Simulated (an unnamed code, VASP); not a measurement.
# Zn3S2 in VASP and in the unnamed code

Contents of INCAR:

```
PREC = Accurate
ENCUT = 600
EDIFF = 1E-6
ISMEAR = 0
SIGMA = 0.1
LREAL = F
LASPH = T
NELM = 100
ALGO = Normal
ISIF = 3
LWAVE = F
LCHARG = F
GGA = PE
IBRION = 2
NSW = 90
EDIFFG = -0.04
```

The input KPOINTS:

```
Automatic mesh
0
Gamma
  4 4 4
```

Contents of POSCAR:

```
Zn3S2
1.0
    0.0000000000      4.1397544025      3.5798617125
    3.4766143072      0.0000000000      3.5798617125
    3.4766143072      4.1397544025      0.0000000000
Zn S
3 2
Direct
    0.8333333333      0.8333333333      0.1666666667
    0.1786695745      0.1786695745      0.3213304255
    0.6786695745      0.6786695745      0.8213304255
    0.9581943135      0.2915276469      0.0418056865
    0.2915276469      0.9581943135      0.7084723531
```

Input for the unnamed code:

```yaml
crystal:
  lattice:
    - [0.0, 4.1397544025, 3.5798617125]
    - [3.4766143072, 0.0, 3.5798617125]
    - [3.4766143072, 4.1397544025, 0.0]
  atoms:
    - { symbol: Zn, position: [0.8333333333, 0.8333333333, 0.1666666667] }
    - { symbol: Zn, position: [0.1786695745, 0.1786695745, 0.3213304255] }
    - { symbol: Zn, position: [0.6786695745, 0.6786695745, 0.8213304255] }
    - { symbol: S, position: [0.9581943135, 0.2915276469, 0.0418056865] }
    - { symbol: S, position: [0.2915276469, 0.9581943135, 0.7084723531] }
basis:
  ecutwfc: 420
kpoints:
  mp_grid: { grid: [4, 4, 4] }
hamiltonian:
  xc: pbe
scf:
  occupations: { method: gaussian, width: 0.1 }
  lower_state_search: "off"
output:
  forces: true
  stress: true
  eigenvalues: true
relax:
  adjacent_minimum: "off"
  f_tol: 0.04
  max_steps: 70
  cell: { stress_tol: 0.4 }
```

Alike in both runs: task relaxation of cell and atoms; functional PBE; k mesh 4 × 4 × 4; occupations gaussian, width 0.1 eV; no spin polarisation.

```csv
,VASP,unnamed code
version,VASP 6.6.1,unnamed code
potentials or method,"VASP PAW PBE potentials, release 64 (Zn, S)","scalar-relativistic, plane waves, PAW"
plane-wave cutoff (eV),600,420
valence electrons in the cell,48,48
```

VASP gave:

- gap on the k mesh at the Fermi level, each at its own relaxed structure (eV): none
- relaxed volume (Å³/atom): 20.50
- relaxed cell length with the largest relative difference (Å): 5.391
- energy change over the relaxation (meV/atom): -451

Task: Which values does the unnamed code return?

Result: gap on the k mesh at the Fermi level, each at its own relaxed structure (eV): none; relaxed volume (Å³/atom): 20.23; relaxed cell length with the largest relative difference (Å): 5.344; energy change over the relaxation (meV/atom): -448.

A gap of «none» marks a metal or a gap that the smearing closes.

Caveats: the k mesh is coarse (spacing up to 0.37 Å⁻¹), so the values aren't converged.
